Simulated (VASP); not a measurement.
**Input and output of a VASP r²SCAN single-point calculation on BaSrTe₂ (strained ordered alloy on rocksalt lattice)**

INCAR

```
LASPH = .TRUE.
METAGGA = R2SCAN
EDIFF = 1E-7
LCHARG = .TRUE.
NSW = 0
SIGMA = 0.01
LREAL = .FALSE.
ENCUT = 520
PREC = Accurate
LWAVE = .FALSE.
ISMEAR = 0
ALGO = Normal
NELM = 120
IBRION = -1
LELF = .TRUE.
ISIF = 2
NBANDS = 24
```

KPOINTS

```
KPOINTS created by Atomic Simulation Environment
0
Gamma
6 6 4
0 0 0
```

KPOINTS_OPT

```
special points
6
Reciprocal
0.0000000000 0.0000000000 0.0000000000 1
0.0000000000 0.5000000000 0.0000000000 1
0.5000000000 0.5000000000 0.0000000000 1
0.0000000000 0.0000000000 0.5000000000 1
0.0000000000 0.5000000000 0.5000000000 1
0.5000000000 0.5000000000 0.5000000000 1
```

POSCAR

```
Sr Te Ba
 1.0000000000000000
     4.8787595511999999    0.0709859515000000    0.0000000000000000
     0.0709859515000000    4.8787595511999999    0.0000000000000000
     0.0000000000000000    0.0000000000000000    6.8985007198000003
 Sr  Te  Ba
   1   2   1
Cartesian
  0.0000000000000000  0.0000000000000000  0.0000000000000000
  0.0000000000000000  0.0000000000000000  3.4492503598999997
  2.4748727513499995  2.4748727513499995  0.0000000000000000
  2.4748727513499995  2.4748727513499995  3.4492503598999997
```

VASP ran with the recommended PBE PAW datasets (32 valence electrons in the cell).

Command

```
mpirun -np 1 vasp_std
```

OSZICAR

```
N       E                     dE             d eps       ncg     rms          rms(c)
DAV:   1     0.101452294209E+03    0.10145E+03   -0.13475E+04  1872   0.117E+03
DAV:   2    -0.935008741187E+02   -0.19495E+03   -0.18396E+03  2480   0.218E+02
DAV:   3    -0.107353560049E+03   -0.13853E+02   -0.13728E+02  2696   0.570E+01
DAV:   4    -0.108019003861E+03   -0.66544E+00   -0.66354E+00  3072   0.106E+01
DAV:   5    -0.108025356817E+03   -0.63530E-02   -0.63521E-02  2392   0.117E+00    0.114E+01
DAV:   6    -0.100533677850E+03    0.74917E+01   -0.34189E+00  3272   0.821E+00    0.701E+00
DAV:   7    -0.100485999542E+03    0.47678E-01   -0.70372E-01  2464   0.371E+00    0.305E+00
DAV:   8    -0.100510675890E+03   -0.24676E-01   -0.97709E-02  2712   0.168E+00    0.113E+00
DAV:   9    -0.100502453837E+03    0.82221E-02   -0.41354E-02  2352   0.708E-01    0.239E-01
DAV:  10    -0.100502913219E+03   -0.45938E-03   -0.28470E-03  2424   0.237E-01    0.123E-01
DAV:  11    -0.100502986491E+03   -0.73272E-04   -0.24881E-04  3192   0.696E-02    0.592E-02
DAV:  12    -0.100503011563E+03   -0.25072E-04   -0.46714E-05  2456   0.484E-02    0.217E-02
DAV:  13    -0.100503012315E+03   -0.75152E-06   -0.61863E-06  2400   0.103E-02    0.136E-02
DAV:  14    -0.100503012458E+03   -0.14333E-06   -0.14346E-06  2432   0.694E-03    0.397E-03
DAV:  15    -0.100503012675E+03   -0.21722E-06   -0.24501E-07  2040   0.212E-03    0.187E-03
DAV:  16    -0.100503012612E+03    0.62770E-07   -0.22773E-08  1640   0.916E-04
   1 F= -.10050301E+03 E0= -.10050301E+03  d E =-.170461-105
       N       E                     dE             ncg
DAV:   1     0.177180872086E+04   -0.40573E+04      288
DAV:   2     0.570901550544E+03   -0.12009E+04      392
DAV:   3     0.490206388606E+03   -0.80695E+02      392
DAV:   4     0.485668890869E+03   -0.45375E+01      504
DAV:   5     0.485626382896E+03   -0.42508E-01      344
DAV:   6     0.485624176487E+03   -0.22064E-02      464
DAV:   7     0.485624154059E+03   -0.22428E-04      368
DAV:   8     0.485624153362E+03   -0.69710E-06      424
DAV:   9     0.485624153353E+03   -0.92459E-08      240
```

From OUTCAR

```
k-points           NKPTS =     39   k-points in BZ     NKDIM =     39   number of bands    NBANDS=     24

   NELECT =      32.0000    total number of electrons

   dimension x,y,z NGX =    36 NGY =   36 NGZ =   54
   dimension x,y,z NGXF=    72 NGYF=   72 NGZF=  108

  energy-cutoff  :      520.00
  volume of cell :      164.17
      direct lattice vectors                 reciprocal lattice vectors
     4.878759551  0.070985952  0.000000000     0.205013536 -0.002982947  0.000000000
     0.070985952  4.878759551  0.000000000    -0.002982947  0.205013536  0.000000000
     0.000000000  0.000000000  6.898500720     0.000000000  0.000000000  0.144959034

 k-points in reciprocal lattice and weights: KPOINTS created by Atomic Simulation Env
   0.00000000  0.00000000  0.00000000       0.007
   0.16666667  0.00000000  0.00000000       0.028
   0.33333333  0.00000000  0.00000000       0.028
   0.50000000  0.00000000  0.00000000       0.014
   0.16666667  0.16666667  0.00000000       0.014
   0.33333333  0.16666667  0.00000000       0.028
   0.50000000  0.16666667  0.00000000       0.028
  -0.33333333  0.16666667  0.00000000       0.028
   ...

 E-fermi :   2.3569

 k-point     1 :       0.0000    0.0000    0.0000
  band No.  band energies     occupation
      1     -34.1000      2.00000
      2     -25.4977      2.00000
      3     -15.4687      2.00000
      4     -15.4601      2.00000
      5     -15.4489      2.00000
      6     -10.3758      2.00000
      7     -10.3099      2.00000
      8     -10.2906      2.00000
      9      -7.8086      2.00000
     10      -7.4974      2.00000
     11       0.6235      2.00000
     12       1.5682      2.00000
     13       1.5764      2.00000
     14       2.1294      2.00000
     15       2.1582      2.00000
     16       2.2041      2.00000
     17       4.1658      0.00000
     18       5.3778      0.00000
     19       5.5963      0.00000
     20       5.7150      0.00000
     21       5.7799      0.00000
     22       6.3036      0.00000
     23       6.4121      0.00000
     24       7.1367      0.00000

 k-point     2 :       0.1667    0.0000    0.0000
  band No.  band energies     occupation
      1     -34.0998      2.00000
      2     -25.4962      2.00000
      3     -15.4680      2.00000
      4     -15.4669      2.00000
      5     -15.4507      2.00000
      6     -10.3963      2.00000
      7     -10.3723      2.00000
      8     -10.2891      2.00000
      9      -7.7035      2.00000
     10      -7.3969      2.00000
     11       0.6751      2.00000
     12       1.0684      2.00000
     13       1.4353      2.00000
     14       1.5334      2.00000
     15       1.8551      2.00000
     16       2.0147      2.00000
     17       4.7162      0.00000
     18       5.6958      0.00000
     19       5.8330      0.00000
     20       5.8574      0.00000
     21       6.2133      0.00000
     22       6.7372      0.00000
     23       7.0697      0.00000
     24       7.6512      0.00000

 k-point     3 :       0.3333    0.0000    0.0000
  band No.  band energies     occupation
      1     -34.0994      2.00000
      2     -25.4931      2.00000
      3     -15.4860      2.00000
      4     -15.4665      2.00000
      5     -15.4487      2.00000
      6     -10.5628      2.00000
      7     -10.3652      2.00000
      8     -10.2705      2.00000
      9      -7.5295      2.00000
     10      -7.1679      2.00000
     11       0.3522      2.00000
     12       0.6331      2.00000
     13       0.8236      2.00000
     14       1.1784      2.00000
     15       1.3923      2.00000
     16       1.6822      2.00000
     17       5.9013      0.00000
     18       5.9910      0.00000
     19       6.2440      0.00000
     20       6.4930      0.00000
     21       6.9758      0.00000
     22       7.3834      0.00000
     23       7.6762      0.00000
     24       7.6982      0.00000

 k-point     4 :       0.5000    0.0000    0.0000
  band No.  band energies     occupation
      1     -34.0993      2.00000
      2     -25.4916      2.00000
      3     -15.4960      2.00000
      4     -15.4658      2.00000
      5     -15.4472      2.00000
      6     -10.6380      2.00000
      7     -10.3616      2.00000
      8     -10.2610      2.00000
      9      -7.4520      2.00000
     10      -7.0447      2.00000
     11       0.0757      2.00000
     12       0.2523      2.00000
     13       0.9606      2.00000
     14       1.0383      2.00000
     15       1.2255      2.00000
     16       1.4544      2.00000
     17       6.5312      0.00000
     18       6.6301      0.00000
     19       6.8340      0.00000
     20       6.9638      0.00000
     21       6.9808      0.00000
     22       7.0892      0.00000
     23       7.4881      0.00000
     24       7.5390      0.00000

 k-point     5 :       0.1667    0.1667    0.0000
  band No.  band energies     occupation
      1     -34.0996      2.00000
      2     -25.4947      2.00000
      3     -15.4693      2.00000
      4     -15.4673      2.00000
      5     -15.4551      2.00000
      6     -10.3888      2.00000
      7     -10.3690      2.00000
      8     -10.3405      2.00000
      9      -7.6543      2.00000
     10      -7.3651      2.00000
     11       0.7366      2.00000
     12       1.0076      2.00000
     13       1.0470      2.00000
     14       1.1848      2.00000
     15       1.9663      2.00000
     16       1.9935      2.00000
     17       5.1157      0.00000
     18       5.1953      0.00000
     19       6.1226      0.00000
     20       6.5328      0.00000
     21       6.5865      0.00000
     22       6.5900      0.00000
     23       7.2539      0.00000
     24       7.4489      0.00000

 k-point     6 :       0.3333    0.1667    0.0000
  band No.  band energies     occupation
      1     -34.0992      2.00000
      2     -25.4917      2.00000
      3     -15.4836      2.00000
      4     -15.4660      2.00000
      5     -15.4559      2.00000
      6     -10.5155      2.00000
      7     -10.3621      2.00000
      8     -10.3180      2.00000
      9      -7.5316      2.00000
     10      -7.2493      2.00000
     11       0.4527      2.00000
     12       0.6174      2.00000
     13       0.9012      2.00000
     14       1.1064      2.00000
     15       1.6031      2.00000
     16       1.7417      2.00000
     17       5.0444      0.00000
     18       6.2402      0.00000
     19       6.2577      0.00000
     20       6.5840      0.00000
     21       7.0413      0.00000
     22       7.2723      0.00000
     23       7.5582      0.00000
     24       7.7783      0.00000

 k-point     7 :       0.5000    0.1667    0.0000
  band No.  band energies     occupation
      1     -34.0990      2.00000
      2     -25.4902      2.00000
      3     -15.4925      2.00000
      4     -15.4653      2.00000
      5     -15.4551      2.00000
      6     -10.5896      2.00000
      7     -10.3586      2.00000
      8     -10.3032      2.00000
      9      -7.4615      2.00000
     10      -7.1595      2.00000
     11       0.1909      2.00000
     12       0.4317      2.00000
     13       1.0477      2.00000
     14       1.1717      2.00000
     15       1.2045      2.00000
     16       1.5291      2.00000
     17       5.4470      0.00000
     18       5.5449      0.00000
     19       6.9503      0.00000
     20       7.2735      0.00000
     21       7.5734      0.00000
     22       7.7433      0.00000
     23       7.8539      0.00000
     24       7.9986      0.00000

 k-point     8 :      -0.3333    0.1667    0.0000
  band No.  band energies     occupation
      1     -34.0992      2.00000
      2     -25.4917      2.00000
      3     -15.4830      2.00000
      4     -15.4659      2.00000
      5     -15.4580      2.00000
      6     -10.5407      2.00000
      7     -10.3619      2.00000
      8     -10.3185      2.00000
      9      -7.5069      2.00000
     10      -7.1842      2.00000
     11       0.3962      2.00000
     12       0.5552      2.00000
     13       0.8993      2.00000
     14       1.0297      2.00000
     15       1.5431      2.00000
     16       1.6991      2.00000
     17       5.0616      0.00000
     18       6.3882      0.00000
     19       6.4328      0.00000
     20       6.5733      0.00000
     21       6.9506      0.00000
     22       7.3209      0.00000
     23       7.5499      0.00000
     24       7.7008      0.00000

 ...

  Total        0.3485846      0.3485846      0.2639142     -1.0380140      0.0000000      0.0000000
  in kB        3.4020221      3.4020221      2.5756794    -10.1305312      0.0000000      0.0000000
  external PRESSURE =       3.1265746 kB  Pullay stress =       0.0000000 kB

 POSITION                                       TOTAL-FORCE (eV/Angst)
 -----------------------------------------------------------------------------------
      0.00000      0.00000      0.00000         0.000000      0.000000      0.000000
      0.00000      0.00000      3.44925         0.000000      0.000000      0.000000
      2.47487      2.47487      0.00000         0.000000      0.000000      0.000000
      2.47487      2.47487      3.44925        -0.000000      0.000000      0.000000
 -----------------------------------------------------------------------------------
    total drift:                                0.000000      0.000000      0.000000

  FREE ENERGIE OF THE ION-ELECTRON SYSTEM (eV)
  ---------------------------------------------------
  free  energy   TOTEN  =      -100.5030126124 eV

  energy  without entropy=     -100.5030126124  energy(sigma->0) =     -100.50301261
```

The gap between bands v and c is 1.96 eV, the least direct gap is 1.96 eV and the pressure is 0.3 GPa.

Band v is the last that the valence electrons fill when counted band by band, and c is the next.

The run took about 3.7 min on one core of a shared host (Intel Xeon 6975P-C) and held 0.46 GiB at most.
